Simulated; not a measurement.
input.yaml

```yaml
crystal:
  lattice:
    - [3.2093778456, 0.0, 0.0]
    - [-1.6046889228, 2.7794027447, 0.0]
    - [0.0, 0.0, 5.3374699587]
  atoms:
    - { symbol: Sb, position: [0.3333333333, 0.6666666667, 0.25] }
    - { symbol: Sb, position: [0.6666666667, 0.3333333333, 0.75] }
hamiltonian:
  xc: r2scan
  pseudopotentials:
    kind: paw
    paw:
      Sb: "pseudopotentials/Sb.paw"
basis:
  ecutwfc: 500
  fft_grid_basis: typed
kpoints:
  mp_grid: { grid: [12, 12, 7], shift: [0, 0, 0] }
magnetization:
  spin_polarized: false
scf:
  occupations: { method: fermi_dirac, width: 0.1 }
  lower_state_search: "off"
output:
  stress: true
```

Terminal output

```
Engine: dft, x86_64-unknown-linux-gnu
Pseudopotentials: kind: paw
Pseudopotential: Sb, paw, valence charge 15, recommended cutoff 500 eV (meta_gga) 
Functional definition: r2SCAN
  parameter k0 = 0.174
  parameter k1 = 0.065
  parameter a1 = 4.9479
  exchange = r2scan_x(k0 = k0, k1 = k1, a1 = a1)
  correlation = r2scan_c
Crystal: 2 atoms, lattice volume = 47.611 Å³
Basis set: ecut = 500 eV, 1189 PW (Γ), exchange–correlation on 96×96×160 points (64 copies of the dense FFT grid, shifted against one another)
Bands: 19, of which v1, the nominal top of the filled ones, is band 15 counted from 1 (14 counted from 0)
Symmetry: 24 space group operations
Space group: P63/mmc (ITA 194), of the structure as read, at distance tolerance 3.6e-5 Å
k-points: 76 of 1008
Non-local potential: Sb, projectors of the file, l = 0: 2, l = 1: 2, l = 2: 2, l = 3: 2
PAW form: soft (Blöchl's): semilocal exchange-correlation on the pseudo side does not see the compensation charge
PAW frozen core: Sb, regenerated for the run's functional (the file was generated under x = pbe(κ = 0.804, μ = 0.2195149727645171), c = pbe(β = 0.06672455060314922))
PAW one-centre angular grid: Sb, 590 points (default); XC on 160 Gauss nodes
Initial density: superposition of atomic densities (neutral atoms: chi_scale 0, normalization atom), corrected by the library's trained network
Initial wavefunctions: pseudopotential atomic-orbital guess
Functional: x = r2scan, c = r2scan; τ floored in thin density (d = 2e-4 eV/Å³)
SCF iter   1: F=-12997.208022 eV  HF=-12997.179085 eV  |F-HF|=2.89e-2  |Δ(HF+E_count)|=         —  Δρ=5.15e-3  dr2=4.89e-3  dr2_τ=9.84e-4  ethr=1.77e-3  ⟨swp⟩=5.5  Hψ=7252  notcnv=0
SCF iter   2: F=-12997.210012 eV  HF=-12997.208242 eV  |F-HF|=1.77e-3  |Δ(HF+E_count)|=   2.92e-2  Δρ=2.77e-3  dr2=1.82e-3  dr2_τ=2.17e-5  ethr=1.63e-5  ⟨swp⟩=2.2  Hψ=3723  notcnv=0  defer=10
SCF iter   3: F=-12997.210299 eV  HF=-12997.210028 eV  |F-HF|=2.71e-4  |Δ(HF+E_count)|=   1.79e-3  Δρ=9.24e-4  dr2=2.74e-4  dr2_τ=7.98e-6  ethr=6.07e-6  ⟨swp⟩=2.0  Hψ=2114  notcnv=0  defer=10
SCF iter   4: F=-12997.210356 eV  HF=-12997.210345 eV  |F-HF|=1.07e-5  |Δ(HF+E_count)|=   3.17e-4  Δρ=2.16e-4  dr2=1.44e-5  dr2_τ=3.85e-7  ethr=9.14e-7  ⟨swp⟩=2.0  Hψ=2120  notcnv=0  defer=10
SCF iter   5: F=-12997.210359 eV  HF=-12997.210357 eV  |F-HF|=1.26e-6  |Δ(HF+E_count)|=   1.21e-5  Δρ=5.97e-5  dr2=1.78e-6  dr2_τ=2.60e-8  ethr=4.79e-8  ⟨swp⟩=2.0  Hψ=1817  notcnv=0  defer=10
SCF iter   6: F=-12997.210359 eV  HF=-12997.210359 eV  |F-HF|=4.36e-8  |Δ(HF+E_count)|=   1.54e-6  Δρ=1.39e-5  dr2=9.68e-8  dr2_τ=9.50e-10  ethr=3.33e-10  ⟨swp⟩=3.5  Hψ=5998  notcnv=0
SCF 1 converged in 6 iterations: F = -12997.210359 eV  dr2 = 9.68e-8
SCF converged after 6 iterations
Free energy (F): -12997.210359 eV
Harris-Foulkes:  -12997.210359 eV  (|F-HF|=4.36e-8)
Internal energy: -12997.171967 eV  (E = F + TS)
E sigma→0 (E₀):  -12997.191163 eV
Entropy (-TS):   -0.038391 eV (-19.196 meV/atom)
Fermi energy:    13.781909 eV
--- Per-component energies (eV) ---
  E_band       = -251.474792
  E_kinetic    = 416.000358
  E_local      = -2668.163084  (includes V_loc(G=0)·N_el)
  E_nonlocal   = 725.414724
  E_hartree    = 1240.246686
  E_xc         = -256.470619
  E_vxc        = -208.619511  (∫ρ·V_xc dr)
  E_paw        = -9202.489830  (= ΣΔE_a)
  E_vpaw       = -1010.810658  (= ΣTr[D̂ρ^β])
  E_aug_tail   = -0.000001  (compensation charges beyond the density's cutoff)
  E_vtau       = 14.224331  (kinetic-family band-sum trace: ∫τ·v_τ [+ j·A + Jᵃ·Aᵃ] dr)
  E_ewald      = -3252.722276
  E_core_change = 1.012074  (= ΣΔE_core)
  E_smearing   = -0.038391  (= −TS)
  E_closure    = 0.000000  (closes the sum)
  Σ components = -12997.210359   (vs F -12997.210359, Δ=0.00e0)
--- Stress (GPa, compression-positive) ---
       11.815781       0.000000       0.000000
        0.000000      11.815781      -0.000000
        0.000000      -0.000000       8.907598
  P = ⅓ Tr σ = 10.8464 GPa (108.464 kbar)
```

Launched by

```sh
dft run input.yaml --threads 1 --pin off --max-ram 3584MiB --backend cpu --events-out ev --progress --plain --runs-dir out
```

On 1 thread of Intel(R) Xeon(R) Platinum 8259CL CPU @ 2.50GHz (Skylake/Cascade Lake) (shared host) this took about 14 s of wall time and 14 s of CPU time.
